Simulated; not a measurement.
**Field gradients at the nuclei in Ti6Ge5 under strain**

The cell is a measured structure from the Crystallography Open Database (COD), relaxed with PBE at fixed cell and then changed (z compressed by 2 %, ions relaxed).

```
CELL_PARAMETERS angstrom
-3.97700 8.45750 2.56417
3.97700 -8.45750 2.56417
3.97700 8.45750 -2.56417
ATOMIC_POSITIONS crystal
Ti 0.14158 0.11313 0.25471
Ti 0.85842 0.88687 0.74529
Ti 0.64158 0.38687 0.02844
Ti 0.35842 0.61313 0.97156
Ti 0.43664 0.24182 0.67846
Ti 0.56336 0.75818 0.32154
Ti 0.93664 0.25818 0.19482
Ti 0.06336 0.74182 0.80518
Ti 0.05873 0.75000 0.30873
Ti 0.44127 0.75000 0.69127
Ti 0.94127 0.25000 0.69127
Ti 0.55873 0.25000 0.30873
Ge 0.28906 0.29943 0.58848
Ge 0.71094 0.70057 0.41152
Ge 0.78906 0.20057 0.98963
Ge 0.21094 0.79943 0.01037
Ge 0.06733 0.40206 0.46938
Ge 0.93267 0.59794 0.53062
Ge 0.56733 0.09794 0.66527
Ge 0.43267 0.90206 0.33473
Ge 0.75000 0.75000 0.00000
Ge 0.25000 0.25000 0.00000
```

Atom numbers follow the list; atoms alike are taken as one site, whose name carries the number of the first.

Level of theory: DFT, PBE, plane waves and PAW, scalar-relativistic, 420 eV cutoff, Γ-centred 8×8×8 k-points, Fermi–Dirac smearing 0.05 eV.

V_zz is the principal component of the electric field gradient with the largest magnitude, η = (V_xx − V_yy)/V_zz and C_Q = eQV_zz/h.

⁴⁷Ti: I = 5/2, Q = 302.0 mb; Ge-73: I = 9/2, Q = -196.0 mb. Nuclear quadrupole moments: year-2017 set (Pyykkö).

```json
{"site": "Ti1", "atoms (order as listed)": "1, 2, 3, 4", "first shell": "7 Ge at 2.62–2.90 Å; also 7 Ti at 3.11–3.24 Å", "V_zz (10²¹ V/m²)": "2.40", "η": "0.00", "C_Q (MHz)": "17.5"}
{"site": "Ti5", "atoms (order as listed)": "5, 6, 7, 8", "first shell": "7 Ge at 2.49–2.81 Å; also 2 Ti at 3.11 Å", "V_zz (10²¹ V/m²)": "-2.06", "η": "0.26", "C_Q (MHz)": "-15.1"}
{"site": "Ti9", "atoms (order as listed)": "9, 10, 11, 12", "first shell": "2 Ti at 2.56 Å, 6 Ge at 2.58–2.73 Å", "V_zz (10²¹ V/m²)": "2.60", "η": "0.99", "C_Q (MHz)": "19.0"}
{"site": "Ge13", "atoms (order as listed)": "13, 14, 15, 16", "first shell": "9 Ti at 2.54–2.90 Å, 2 Ge at 2.99 Å", "V_zz (10²¹ V/m²)": "-11.15", "η": "0.50", "C_Q (MHz)": "52.8"}
{"site": "Ge17", "atoms (order as listed)": "17, 18, 19, 20", "first shell": "7 Ti at 2.49–2.81 Å, 3 Ge at 2.76–3.00 Å; also 2 Ge at 3.43 Å", "V_zz (10²¹ V/m²)": "-10.73", "η": "0.02", "C_Q (MHz)": "50.8"}
{"site": "Ge21", "atoms (order as listed)": "21, 22", "first shell": "2 Ge at 2.56 Å, 8 Ti at 2.65–2.86 Å", "V_zz (10²¹ V/m²)": "-9.79", "η": "0.89", "C_Q (MHz)": "46.4"}
```

At Ge17 V_zz points along its shortest bond, to Ti (within 10°).

The run finds no gap above 0.1 eV (a metal, or nearly one), so the gradients can move by 10 % or more with the k-mesh. Where η is near 1 the sign of V_zz means little.

A run of the calculation behind this (22 atoms in its input) needed 6.7 min (wall time) on 4 threads of Arm Neoverse V1, with a peak memory of 4.8 GiB. The command was `dft run input.yaml --threads 4 --pin off --max-ram 8192MiB --backend cpu --events-out ev --progress --plain --runs-dir out`. The host was shared, and the program was a development build.
